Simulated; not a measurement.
Method: DFT PBE, scalar-relativistic, plane waves, PAW. The final run on the 16-atom cell used 420 eV, a Γ-centred 8×8×4 mesh, 0.10 eV smearing and no spin polarisation.

The zero of energy is the elements' standard structures at the same level (O₂ as a molecule); no fitted shifts are applied.

Question: Find a candidate orthorhombic metal with formula ZrPb2O5, with a formation energy near −1.74 eV/atom and a density near 7.07 g/cm³, in a cell of 16 atoms.

Answer: ZrPb2O5, space group Cmcm (No. 63). Zr is surrounded by 4 O at 2.05–2.13 Å and 2 O at 2.27 Å; Pb has 4 O at 2.23–2.31 Å and 2 O at 2.70–2.73 Å; around O on a site of symmetry m lie 1 Zr at 2.05 Å and 2 Pb at 2.28–2.31 Å; around O on a second site of symmetry m lie 2 Pb at 2.23 Å, 1 Zr at 2.27 Å and 1 Pb at 2.73 Å; 1 more site not described.

```
Zr Pb O
1.0
     2.07347   -5.86678    0.00000
     2.07347    5.86678    0.00000
     0.00000    0.00000   11.30157
Zr Pb O
2 4 10
Direct
  0.17498 0.82502 0.25000
  0.82502 0.17498 0.75000
  0.86649 0.13351 0.06937
  0.86649 0.13351 0.43063
  0.13351 0.86649 0.93063
  0.13351 0.86649 0.56937
  0.05474 0.94526 0.11792
  0.05474 0.94526 0.38208
  0.30156 0.69844 0.40180
  0.30156 0.69844 0.09820
  0.94526 0.05474 0.88208
  0.94526 0.05474 0.61792
  0.69844 0.30156 0.90180
  0.69844 0.30156 0.59820
  0.28410 0.71590 0.75000
  0.71590 0.28410 0.25000
```

The volume per atom is 17.18 Å³. The density is 7.07 g/cm³. The formation energy is −1.74 eV/atom and the gap on the 8×8×4 mesh of the 16-atom cell is 0 eV (a metal).

The cell was found from a proposed guess, not taken from experiment. Other answers may fit too; this one was computed.

Spin–orbit coupling, which can matter for Pb, is left out. A structure relaxed within its symmetry needn't be a true minimum.

Wall-clock times with 16 atoms in the input, where recorded: PBE single point, 93 s; PBE cell relaxation (2 runs), 95 s to 14 min each. They ran on one thread of Intel Xeon at 2.7 GHz. Launch command: `dft run input.yaml --threads 1 --pin off --max-ram 2560MiB --backend cpu --events-out ev --progress --plain --runs-dir out`. This isn't a like-for-like benchmark. The hosts were shared with other jobs. The program was a development build.
